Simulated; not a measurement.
# PbO2: pressure and energy above lowest point against volume per atom

Results calculated with a development build, not measured. Equation of state of a cubic crystal from periodic Kohn-Sham density functional theory without spin; pressure of the converged LAPW basis.

Cell of the first row (space group Fm-3m, No. 225):
```
PbO2
1.0
      0.0000     2.6313     2.6313
      2.6313     0.0000     2.6313
      2.6313     2.6313     0.0000
Pb O
1 2
Direct
  0.00000 0.00000 0.00000
  0.25000 0.25000 0.25000
  0.75000 0.75000 0.75000
```

Settings of every row: formula PbO2; structure type fluorite; functional r2SCAN; spin treatment none; k mesh 11x11x11; occupation method fermi-dirac; occupation width 0.1 eV; datasets all-electron LAPW; dirac shells Pb 4p, Pb 4d, Pb 4f; dirac inner shells yes; nucleus point.

Limits: a cubic model structure, not a phase known at ambient conditions; no spin-orbit coupling with 6p elements.

```
row  volume per atom (Å³)  pressure (GPa)  energy above lowest point (meV/atom)
  1                12.146           5.752                                  6.98
  2                12.542           0.072                                     0
  3                12.938               ?                                     ?
  4                13.334          -8.439                                 22.08
  5                 13.73         -11.571                                 46.94
```

Question: what pressure and energy above lowest point should row 3 give?

Worked fit of pressure. Take u = (V_r/V)^(2/3) − 1 with V_r = 12.938 Å³ an atom, which is twice the finite (Eulerian) strain; such expansions in the strain, on which the Birch-Murnaghan equation of state is built, carry the rest volume and the bulk modulus. The shown rows have u = 0.04301, 0.02094, -0.0199, -0.03884. Least squares give pressure = −4.6065 + 208.328 × u + 752.36 × u² GPa; a straight line predicts inner rows, each left out in turn, worse (root mean square 0.73 against 0.037 GPa). The rows lie off it by 0.007, -0.014, 0.015, -0.008 (root mean square 0.012 GPa). The pressure vanishes at u = 0.0206, or V = 12.55 Å³ an atom, and there the bulk modulus at fixed shape and fractions is B = −V dP/dV = (2/3)(1 + u) dP/du = 163 GPa. The withheld row has u = 0, so the fit gives −4.6065 + 208.328 × (0) + 752.36 × (0)² = -4.606 GPa.

The calculation gave -4.606 GPa. The fit meets it to the printed digit.

Worked fit of energy above lowest point. Take u = (V_r/V)^(2/3) − 1 with V_r = 12.938 Å³ an atom, which is twice the finite (Eulerian) strain; such expansions in the strain, on which the Birch-Murnaghan equation of state is built, carry the rest volume and the bulk modulus. The shown rows have u = 0.04301, 0.02094, -0.0199, -0.03884. Least squares give energy above lowest point = 5.763 − 545.86 × u + 13306.5 × u² meV/atom; a straight line predicts inner rows, each left out in turn, worse (root mean square 13 against 0.44 meV/atom). The rows lie off it by 0.08, -0.17, 0.18, -0.10 (root mean square 0.14 meV/atom). Its lowest point lies at u = 0.0205, or V = 12.55 Å³ an atom, and the curvature there gives the bulk modulus at fixed shape and fractions, B = (4/9)(1 + u)² E″(u)/V = 157 GPa. The withheld row has u = 0, so the fit gives 5.763 − 545.86 × (0) + 13306.5 × (0)² = 5.76 meV/atom.

The calculation gave 5.81 meV/atom. The fit lies 0.05 meV/atom (0.11 % of the column's range) below it; its largest miss of a shown row is 0.18 meV/atom.
